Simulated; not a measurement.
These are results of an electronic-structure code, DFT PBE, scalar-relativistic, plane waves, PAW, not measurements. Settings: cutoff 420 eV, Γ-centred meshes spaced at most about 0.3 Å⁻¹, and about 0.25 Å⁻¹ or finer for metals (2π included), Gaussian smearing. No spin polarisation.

Each guess is relaxed in cell and atoms at zero pressure, on a coarse mesh first where it starts far from rest and then on a converged one. The steps can't lower the symmetry of the start, but it can rise. Energies are static (0 K, no zero-point motion).

Two unrelaxed guesses for GeSb₃O₂:

A.

```cif
data_structure
_symmetry_space_group_name_H-M 'P4/mmm'
_symmetry_Int_Tables_number 123
_cell_length_a 4.2586
_cell_length_b 4.2586
_cell_length_c 8.2817
_cell_angle_alpha 90.000
_cell_angle_beta 90.000
_cell_angle_gamma 90.000
_cell_volume 150.20
loop_
_atom_site_label
_atom_site_type_symbol
_atom_site_symmetry_multiplicity
_atom_site_Wyckoff_symbol
_atom_site_fract_x
_atom_site_fract_y
_atom_site_fract_z
_atom_site_occupancy
Ge1 Ge 1 b 0.00000 0.00000 0.50000 1
Sb1 Sb 2 h 0.50000 0.50000 0.29453 1
Sb2 Sb 1 c 0.50000 0.50000 0.00000 1
O1 O 1 d 0.50000 0.50000 0.50000 1
O2 O 1 a 0.00000 0.00000 0.00000 1
```

B.

```cif
data_structure
_symmetry_space_group_name_H-M 'P6/mmm'
_symmetry_Int_Tables_number 191
_cell_length_a 6.2289
_cell_length_b 6.2289
_cell_length_c 3.6275
_cell_angle_alpha 90.000
_cell_angle_beta 90.000
_cell_angle_gamma 120.000
_cell_volume 121.89
loop_
_atom_site_label
_atom_site_type_symbol
_atom_site_symmetry_multiplicity
_atom_site_Wyckoff_symbol
_atom_site_fract_x
_atom_site_fract_y
_atom_site_fract_z
_atom_site_occupancy
Ge1 Ge 1 a 0.00000 0.00000 0.00000 1
Sb1 Sb 3 g 0.50000 0.00000 0.50000 1
O1 O 2 c 0.33333 0.66667 0.00000 1
```

Question: Where do they end, and which end is lower?

Answer: A ends lower, by 0.31 eV/atom. A: P4/mmm at 25.0 Å³/atom → P4/mmm at 22.9 Å³/atom; B: P6/mmm at 20.3 Å³/atom → P6/mmm at 20.4 Å³/atom. The shortest distance is 2.26 Å (Ge–O and Sb–O) in the end of A and 2.51 Å (Sb–O) in the end of B. End of A. Conventional cell: a = 3.195 Å, c = 13.458 Å. Ge has 4 O at 2.26 Å; Sb on a site of symmetry 4mm is surrounded by 5 Sb at 3.06–3.20 Å; around O on its first site lie 4 Ge at 2.26 Å; 2 more sites not described. End of B. Conventional cell: a = 6.549 Å, c = 3.288 Å. Ge has 2 Ge at 3.29 Å, 12 Sb at 3.66 Å and 6 O at 3.78 Å; around Sb lie 4 O at 2.51 Å, 6 Sb at 3.27–3.29 Å and 4 Ge at 3.66 Å; O has 6 Sb at 2.51 Å, 2 O at 3.29 Å, 3 O at 3.78 Å and 3 Ge at 3.78 Å.

Ends held by symmetry can be saddle points. Neither end is the lowest form computed: that has space group P4mm (No. 99) and lies 20 meV/atom below the better end. No dispersion correction is applied, so the spacing and binding between layers, chains or molecules are poorly described (P4/mmm), and this can change margins and order among such cells. These runs have no spin–orbit coupling, which can matter for Sb. In P4/mmm, P6/mmm an odd number of electrons in the primitive cell allows no gap without spin; a larger cell or a magnetic state could open one. Some types were kept out of the candidates beforehand, so the set may lack a known form.
